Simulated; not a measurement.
# Eigenvalues along a path: LuSb

```
CELL_PARAMETERS angstrom
0.00000 3.04644 3.04644
3.04644 0.00000 3.04644
3.04644 3.04644 0.00000
ATOMIC_POSITIONS crystal
Lu 0.00000 0.00000 0.00000
Sb 0.50000 0.50000 0.50000
```

The cell comes from a relaxation on PAW files under the same functional, begun from a database entry that needn't be the ground state.

Level of theory: DFT with PBE, non-relativistic, in the program; a Γ-centred 12×12×12 k mesh, Fermi–Dirac smearing of 0.05 eV, no spin polarisation. LAPW: all electrons, basis error target 0.5 meV/atom.

This run: no relativity.

Path points, in fractions of the reciprocal vectors: Γ (0.000, 0.000, 0.000), X (0.500, 0.000, 0.500), U (0.625, 0.250, 0.625), K (0.375, 0.375, 0.750), L (0.500, 0.500, 0.500), W (0.500, 0.250, 0.750). The distance column jumps between branches of the path. Levels in eV from the Fermi level; bands 19 to 37, counted from the lowest band of the run. The gap is zero, the pressure 2.96 GPa.

```
# k(1/Å) point b19 b20 b21 b22 b23 b24 b25 b26 b27 b28 b29 b30 b31 b32 b33 b34 b35 b36 b37
0.000 Γ -24.74 -24.74 -24.74 -9.81 -9.80 -9.80 -9.80 -9.80 -9.80 -9.80 -9.37 0.93 0.93 0.93 1.03 1.03 1.03 1.64 1.64
0.129 - -24.74 -24.74 -24.74 -9.81 -9.80 -9.80 -9.80 -9.80 -9.80 -9.80 -9.31 0.08 0.44 0.44 0.94 1.60 1.60 1.67 2.38
0.258 - -24.75 -24.75 -24.75 -9.81 -9.81 -9.80 -9.80 -9.80 -9.80 -9.80 -9.13 -0.98 0.01 0.01 0.70 1.75 2.27 2.27 3.11
0.387 - -24.76 -24.75 -24.75 -9.81 -9.81 -9.80 -9.80 -9.80 -9.80 -9.80 -8.86 -1.88 -0.30 -0.30 0.39 1.88 2.92 2.92 3.62
0.516 - -24.77 -24.76 -24.76 -9.81 -9.81 -9.80 -9.80 -9.80 -9.80 -9.80 -8.56 -2.56 -0.52 -0.52 0.07 2.04 3.44 3.44 4.04
0.645 - -24.78 -24.76 -24.76 -9.81 -9.80 -9.80 -9.80 -9.80 -9.80 -9.80 -8.28 -2.96 -0.64 -0.64 -0.20 2.22 3.72 3.72 4.33
0.773 - -24.80 -24.77 -24.77 -9.81 -9.80 -9.80 -9.80 -9.80 -9.80 -9.80 -8.08 -3.10 -0.69 -0.69 -0.41 2.37 3.78 3.78 4.02
0.902 - -24.81 -24.77 -24.77 -9.81 -9.80 -9.80 -9.80 -9.80 -9.80 -9.80 -7.97 -3.07 -0.70 -0.70 -0.54 2.49 3.38 3.73 3.73
1.031 X -24.82 -24.77 -24.77 -9.81 -9.80 -9.80 -9.80 -9.80 -9.80 -9.79 -7.94 -3.03 -0.70 -0.70 -0.58 2.53 3.12 3.70 3.70
1.077 - -24.82 -24.77 -24.77 -9.81 -9.80 -9.80 -9.80 -9.80 -9.80 -9.79 -7.94 -3.02 -0.90 -0.72 -0.40 2.56 3.14 3.69 3.70
1.122 - -24.82 -24.77 -24.77 -9.81 -9.80 -9.80 -9.80 -9.80 -9.80 -9.79 -7.92 -3.01 -1.16 -0.77 -0.19 2.65 3.21 3.67 3.70
1.168 - -24.81 -24.77 -24.77 -9.81 -9.80 -9.80 -9.80 -9.80 -9.80 -9.79 -7.90 -3.00 -1.43 -0.84 0.01 2.79 3.31 3.63 3.71
1.214 - -24.81 -24.78 -24.77 -9.81 -9.80 -9.80 -9.80 -9.80 -9.80 -9.79 -7.87 -2.97 -1.71 -0.94 0.21 2.98 3.42 3.58 3.71
1.259 - -24.81 -24.78 -24.76 -9.81 -9.80 -9.80 -9.80 -9.80 -9.79 -9.79 -7.83 -2.94 -1.98 -1.05 0.41 3.21 3.51 3.53 3.72
1.305 - -24.81 -24.78 -24.76 -9.81 -9.80 -9.80 -9.80 -9.80 -9.79 -9.79 -7.79 -2.90 -2.25 -1.15 0.61 3.43 3.47 3.62 3.72
1.350 - -24.81 -24.78 -24.76 -9.81 -9.80 -9.80 -9.80 -9.80 -9.79 -9.79 -7.75 -2.85 -2.51 -1.26 0.83 3.33 3.68 3.72 3.75
1.396 U -24.80 -24.79 -24.76 -9.81 -9.80 -9.80 -9.80 -9.80 -9.79 -9.79 -7.71 -2.80 -2.75 -1.37 1.05 3.23 3.70 3.72 4.05
2.027 K -24.80 -24.79 -24.76 -9.81 -9.80 -9.80 -9.80 -9.80 -9.79 -9.79 -7.71 -2.80 -2.75 -1.37 1.05 3.23 3.70 3.72 4.05
2.164 - -24.80 -24.79 -24.75 -9.81 -9.81 -9.80 -9.80 -9.80 -9.80 -9.79 -7.64 -3.30 -2.59 -1.61 1.80 2.87 3.61 3.68 5.05
2.301 - -24.80 -24.78 -24.74 -9.81 -9.81 -9.80 -9.80 -9.80 -9.80 -9.79 -7.73 -3.48 -2.30 -1.72 2.48 2.62 3.34 3.55 5.72
2.438 - -24.80 -24.77 -24.73 -9.81 -9.81 -9.80 -9.80 -9.80 -9.80 -9.79 -8.01 -3.24 -1.92 -1.66 2.09 2.96 3.25 3.30 5.40
2.574 - -24.79 -24.76 -24.73 -9.81 -9.81 -9.80 -9.80 -9.80 -9.80 -9.79 -8.39 -2.66 -1.45 -1.43 1.73 2.52 2.95 3.21 5.96
2.711 - -24.77 -24.75 -24.73 -9.81 -9.81 -9.80 -9.80 -9.80 -9.80 -9.80 -8.78 -1.84 -1.02 -0.91 1.43 2.06 2.53 2.86 4.87
2.848 - -24.76 -24.75 -24.74 -9.81 -9.81 -9.80 -9.80 -9.80 -9.80 -9.80 -9.09 -0.89 -0.44 -0.30 1.21 1.65 2.07 2.46 3.58
2.984 - -24.75 -24.74 -24.74 -9.81 -9.81 -9.80 -9.80 -9.80 -9.80 -9.80 -9.30 0.12 0.30 0.34 1.07 1.36 1.56 2.00 2.41
3.121 Γ -24.74 -24.74 -24.74 -9.81 -9.80 -9.80 -9.80 -9.80 -9.80 -9.80 -9.37 0.93 0.93 0.93 1.03 1.03 1.03 1.64 1.64
3.233 - -24.74 -24.74 -24.74 -9.81 -9.80 -9.80 -9.80 -9.80 -9.80 -9.80 -9.32 0.29 0.46 0.46 1.15 1.15 1.45 2.10 2.10
3.344 - -24.75 -24.74 -24.74 -9.81 -9.81 -9.80 -9.80 -9.80 -9.80 -9.80 -9.18 -0.53 -0.12 -0.12 1.30 1.30 1.71 2.86 2.86
3.456 - -24.77 -24.74 -24.74 -9.81 -9.81 -9.80 -9.80 -9.80 -9.80 -9.80 -8.96 -1.39 -0.64 -0.64 1.53 1.53 1.88 3.70 3.70
3.568 - -24.79 -24.74 -24.74 -9.82 -9.81 -9.80 -9.80 -9.80 -9.80 -9.80 -8.66 -2.23 -1.07 -1.07 1.83 1.83 2.04 4.55 4.55
3.679 - -24.80 -24.73 -24.73 -9.82 -9.81 -9.80 -9.80 -9.80 -9.80 -9.80 -8.32 -3.01 -1.41 -1.41 2.18 2.18 2.25 5.37 5.37
3.791 - -24.82 -24.73 -24.73 -9.82 -9.81 -9.80 -9.80 -9.80 -9.79 -9.79 -7.97 -3.67 -1.66 -1.66 2.54 2.54 2.55 4.90 6.01
3.903 - -24.83 -24.73 -24.73 -9.82 -9.81 -9.80 -9.80 -9.80 -9.79 -9.79 -7.68 -4.15 -1.81 -1.81 2.85 2.85 2.94 4.18 6.22
4.014 L -24.83 -24.73 -24.73 -9.82 -9.81 -9.80 -9.80 -9.80 -9.79 -9.79 -7.56 -4.33 -1.86 -1.86 2.97 2.97 3.29 3.72 6.18
4.105 - -24.83 -24.73 -24.73 -9.82 -9.81 -9.80 -9.80 -9.80 -9.79 -9.79 -7.57 -4.29 -1.89 -1.85 2.87 2.96 3.24 3.91 6.03
4.196 - -24.83 -24.74 -24.73 -9.82 -9.81 -9.80 -9.80 -9.80 -9.79 -9.79 -7.58 -4.17 -1.98 -1.82 2.71 2.87 3.18 4.31 5.69
4.288 - -24.82 -24.75 -24.74 -9.82 -9.81 -9.80 -9.80 -9.80 -9.79 -9.79 -7.60 -3.98 -2.09 -1.77 2.57 2.65 3.21 4.71 5.26
4.379 - -24.82 -24.76 -24.74 -9.81 -9.81 -9.80 -9.80 -9.80 -9.79 -9.79 -7.62 -3.73 -2.22 -1.75 2.40 2.49 3.28 4.78 4.82
4.470 - -24.81 -24.77 -24.75 -9.81 -9.81 -9.80 -9.80 -9.80 -9.79 -9.79 -7.64 -3.43 -2.35 -1.78 2.23 2.44 3.34 4.28 4.66
4.561 - -24.80 -24.78 -24.75 -9.81 -9.81 -9.80 -9.80 -9.80 -9.79 -9.79 -7.65 -3.10 -2.44 -1.89 2.18 2.41 3.31 3.87 4.49
4.652 - -24.80 -24.79 -24.76 -9.81 -9.80 -9.80 -9.80 -9.80 -9.79 -9.79 -7.67 -2.76 -2.51 -2.09 2.28 2.40 3.07 3.72 4.38
4.743 W -24.79 -24.79 -24.76 -9.81 -9.80 -9.80 -9.80 -9.80 -9.80 -9.80 -7.67 -2.53 -2.53 -2.27 2.40 2.40 2.87 3.70 4.33
4.808 - -24.80 -24.79 -24.76 -9.81 -9.80 -9.80 -9.80 -9.80 -9.80 -9.79 -7.68 -2.65 -2.38 -2.23 2.03 2.73 2.86 3.70 4.32
4.872 - -24.80 -24.79 -24.76 -9.81 -9.80 -9.80 -9.80 -9.80 -9.80 -9.79 -7.71 -2.76 -2.21 -2.09 1.65 2.85 3.02 3.70 4.25
4.937 - -24.81 -24.78 -24.77 -9.81 -9.80 -9.80 -9.80 -9.80 -9.80 -9.79 -7.76 -2.85 -2.01 -1.88 1.25 2.83 3.25 3.70 4.12
5.001 - -24.81 -24.78 -24.77 -9.81 -9.80 -9.80 -9.80 -9.80 -9.80 -9.79 -7.81 -2.91 -1.79 -1.61 0.84 2.81 3.43 3.70 3.91
5.066 - -24.81 -24.78 -24.77 -9.81 -9.80 -9.80 -9.80 -9.80 -9.80 -9.79 -7.86 -2.96 -1.54 -1.31 0.45 2.76 3.56 3.62 3.70
5.130 - -24.81 -24.77 -24.77 -9.81 -9.80 -9.80 -9.80 -9.80 -9.80 -9.79 -7.91 -3.00 -1.27 -1.01 0.07 2.69 3.34 3.64 3.70
5.195 - -24.82 -24.77 -24.77 -9.81 -9.80 -9.80 -9.80 -9.80 -9.80 -9.79 -7.93 -3.02 -0.97 -0.79 -0.29 2.58 3.17 3.69 3.70
5.259 X -24.82 -24.77 -24.77 -9.81 -9.80 -9.80 -9.80 -9.80 -9.80 -9.79 -7.94 -3.03 -0.70 -0.70 -0.58 2.53 3.12 3.70 3.70
```

The run behind this (2 atoms in its input) took 38 s on one thread of Arm Neoverse V2, with a peak memory of 0.51 GiB. The command was `dft run input.yaml --threads 1 --pin off --max-ram 2048MiB --backend cpu --events-out ev --progress --plain --runs-dir out`. The host was shared with other jobs. The program was a development build.
